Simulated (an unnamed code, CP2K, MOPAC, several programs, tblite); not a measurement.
Energy against volume for MgS (wurtzite), at fixed shape and fractional coordinates, computed by several methods (PBE and r2SCAN, where shown, with plane waves in the unnamed code); the cell shown is that of r2SCAN. With free coordinates or axes held, a curve is too stiff, and on another method's shape its minimum isn't the method's own volume. Space group P6_3mc (No. 186), hexagonal; a = 4.029 Å, c = 6.454 Å in the conventional setting, 22.68 Å³ an atom. Around Mg lie 4 S at 2.45–2.46 Å; around S lie 4 Mg at 2.45–2.46 Å. Note: simulated data, non-magnetic, for a generated structure that need not be the stable one. Energies count from each curve's lowest point; fits are third-order Birch-Murnaghan.

```cif
data_structure
_symmetry_space_group_name_H-M 'P6_3mc'
_symmetry_Int_Tables_number 186
_cell_length_a 4.0286
_cell_length_b 4.0286
_cell_length_c 6.4544
_cell_angle_alpha 90.000
_cell_angle_beta 90.000
_cell_angle_gamma 120.000
_cell_volume 90.72
loop_
_atom_site_label
_atom_site_type_symbol
_atom_site_symmetry_multiplicity
_atom_site_Wyckoff_symbol
_atom_site_fract_x
_atom_site_fract_y
_atom_site_fract_z
_atom_site_occupancy
Mg1 Mg 2 b 0.33333 0.66667 0.99713 1
S1 S 2 b 0.33333 0.66667 0.37787 1
```

PBE/SZV (CP2K), on the shape of the cell shown:
```csv
V (Å³/atom),E (meV/atom)
19.958,47.34
21.319,8.86
22.680,0.00
24.041,5.42
25.401,22.85
```
The points scatter about a smooth fit, a numerical artefact, so no fit is quoted.

Task: PBE, on the shape of its own relaxed cell, gives
```csv
V (Å³/atom),E (meV/atom)
21.710,16.09
22.403,3.86
23.096,0.00
23.789,3.33
24.482,12.85
```
What equilibrium volume and bulk modulus follow?

Result: V₀ = 23.10 Å³ an atom and B₀ = 55 GPa.

PBE/DZVP (CP2K), on the shape of the cell shown:
```tsv
V (Å³/atom)	E (meV/atom)
19.958	121.58
21.319	41.42
22.680	7.18
24.041	0.00
25.401	16.74
```
The points scatter about a smooth fit, a numerical artefact, so no fit is quoted.

PM7 (MOPAC), on the shape of the cell shown, as a cluster of 72 atoms at the zone centre:
```
V (Å³/atom)  E (meV/atom)
     19.958          0.00
     21.319         55.50
     22.680        116.32
     24.041        188.28
     25.401        277.81
```
The lowest point is an end point, so the minimum isn't bracketed.

GFN2-xTB (tblite), on the shape of the cell shown, as a cluster of 72 atoms at the zone centre:
```csv
V (Å³/atom),E (meV/atom)
19.958,29.29
21.319,1.56
22.680,0.00
24.041,16.84
25.401,46.48
```
This method gives a far smaller gap than DFT, or none.
V₀ = 22.08 Å³ an atom and B₀ = 41 GPa.

Wall time of the runs, where recorded: PBE single point in the unnamed code (5 runs, 4 atoms), 1.4 to 1.5 s each on 2 threads. They ran on Arm Neoverse V2. The times give a sense of scale. The hosts were shared, and the unnamed code was a development build.
